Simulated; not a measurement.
# Energy ranking of GaB3As4 structures

Level of theory: DFT PBE, scalar-relativistic, plane waves, PAW. Settings: cutoff 420 eV, Γ-centred meshes spaced at most about 0.3 Å⁻¹, and about 0.25 Å⁻¹ or finer for metals (2π included), Gaussian smearing. No spin polarisation.

Energies over the elements count from the elements' standard structures at the same level, with no fitted energy shifts.

Temperature and zero-point effects are left out. Larger cells and other orderings weren't all tried, so the list isn't exhaustive. The k mesh leaves some 4 meV/atom of noise in the energy of each metallic cell. Kohn–Sham gaps at this level usually fall short of measured ones. The reference form of As is held partly by dispersion forces, which this level lacks.

Invented guesses were relaxed alike, and ends that match in structure were merged. ΔE counts from the first row. Coordination counts As atoms around B and Ga (those within 1.25 times the shortest such distance or 1.15 times the sum of covalent radii). The ends were matched against large subsets of the Crystallography Open Database and the Materials Project, so a missing match doesn't prove that a structure is unreported.

```tsv
#	reached from	type and space group	atoms	Å³/atom	coordination	ΔE (meV/atom)	gap on mesh (eV)	in databases
1	Ga and B ordered on zinc blende sites	I-42m (No. 121)	8	16.0	Ga 4, B 4	0	0.86	no match
2	Ga and B ordered on zinc blende sites	P-4m2 (No. 115)	8	16.0	Ga 4, B 4	3	0.49	no match
3	Ga and B ordered on wurtzite sites	P3m1 (No. 156)	8	16.0	Ga 4, B 4	49	0.00	no match
4	Ga and B ordered on zinc blende sites	P-43m (No. 215)	8	16.2	Ga 4, B 4	51	0.47	no match
```

The lowest: Space group I-42m (No. 121), tetragonal, a = 5.053 Å, c = 10.037 Å. Around Ga lie 4 As at 2.38 Å; B on a site of symmetry -42m has 4 As at 2.09 Å; B on a site of symmetry -4 is surrounded by 4 As at 2.14 Å; As has 3 B at 2.09–2.14 Å and 1 Ga at 2.38 Å. Its energy over the elements is +0.023 eV/atom. The formation energy is too near zero to say whether this cell lies below the elements. An observed structure of this formula, if there is one, may be missing.

```cif
data_structure
_symmetry_space_group_name_H-M 'I-42m'
_symmetry_Int_Tables_number 121
_cell_length_a 5.0525
_cell_length_b 5.0525
_cell_length_c 10.0369
_cell_angle_alpha 90.000
_cell_angle_beta 90.000
_cell_angle_gamma 90.000
_cell_volume 256.22
loop_
_atom_site_label
_atom_site_type_symbol
_atom_site_symmetry_multiplicity
_atom_site_Wyckoff_symbol
_atom_site_fract_x
_atom_site_fract_y
_atom_site_fract_z
_atom_site_occupancy
Ga1 Ga 2 b 0.50000 0.50000 0.00000 1
B1 B 2 a 0.00000 0.00000 0.00000 1
B2 B 4 d 0.50000 0.00000 0.25000 1
As1 As 8 i 0.27465 0.27465 0.36651 1
```

The second: Space group P-4m2 (No. 115), tetragonal, a = 3.534 Å, c = 10.273 Å. Ga has 4 As at 2.39 Å; B on a site of symmetry 2mm is surrounded by 4 As at 2.12–2.13 Å; B on a site of symmetry -4m2 has 4 As at 2.13 Å; As on its first site has 2 B at 2.12 Å and 2 Ga at 2.39 Å; 1 more site not described. Counting As atoms around B and Ga, the first and the second both have Ga 4, B 4. Shaken at random and relaxed again, row 2 came back. Cells without such a test can be saddle points. Some candidate types were left out of the draw beforehand, so a known form may be missing.
